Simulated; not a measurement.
Computed with DFT PBE, scalar-relativistic, plane waves, PAW. All cells share a 420 eV cutoff and Γ-centred k meshes spaced at most about 0.3 Å⁻¹ (2π included). No spin polarisation.

Temperature and zero-point effects are left out.

Compare these two cells of Be3ZnSe4, each relaxed at this level.

A.

```
CELL_PARAMETERS angstrom
7.49865 0.00000 0.00000
0.00000 6.48384 0.00000
0.00000 0.00000 6.17210
ATOMIC_POSITIONS crystal
Be 0.75057 0.66384 0.50101
Be 0.24943 0.66384 0.50101
Be 0.00000 0.17534 0.50144
Be 0.25057 0.33616 0.00101
Be 0.74943 0.33616 0.00101
Be 0.50000 0.82466 0.00144
Zn 0.00000 0.83563 0.00411
Zn 0.50000 0.16437 0.50411
Se 0.00000 0.83987 0.40247
Se 0.00000 0.19186 0.86687
Se 0.26520 0.65691 0.86654
Se 0.73480 0.65691 0.86654
Se 0.50000 0.16013 0.90247
Se 0.50000 0.80814 0.36687
Se 0.23480 0.34309 0.36654
Se 0.76520 0.34309 0.36654
```

B.

```
CELL_PARAMETERS angstrom
5.31897 0.00000 0.00000
0.00000 5.31897 0.00000
0.00000 0.00000 5.31897
ATOMIC_POSITIONS crystal
Be 0.50000 0.50000 0.00000
Be 0.50000 0.00000 0.50000
Be 0.00000 0.50000 0.50000
Zn 0.00000 0.00000 0.00000
Se 0.26293 0.73707 0.73707
Se 0.73707 0.73707 0.26293
Se 0.73707 0.26293 0.73707
Se 0.26293 0.26293 0.26293
```

Question: Which form is favoured at zero pressure, and by what margin per atom?

Answer: A is lower, by 10 meV/atom. A has Be and Zn ordered on wurtzite sites, space group Pmn2_1 (No. 31), 18.8 Å³/atom and a gap of 2.86 eV on its mesh; B has Be and Zn ordered on zinc blende sites, space group P-43m (No. 215), 18.8 Å³/atom and a gap of 2.75 eV. In A, Be on a site of symmetry 1 is surrounded by 4 Se at 2.24–2.27 Å; Zn is surrounded by 4 Se at 2.45–2.46 Å; Se on a site of symmetry m is surrounded by 3 Be at 2.26–2.27 Å and 1 Zn at 2.46 Å; 3 more sites not described. In B, around Be lie 4 Se at 2.27 Å; around Zn lie 4 Se at 2.42 Å; around Se lie 3 Be at 2.27 Å and 1 Zn at 2.42 Å. Both come from invented guesses.

Kohn–Sham gaps at this level usually fall short of measured ones. Cells relaxed within their symmetry can be saddle points.
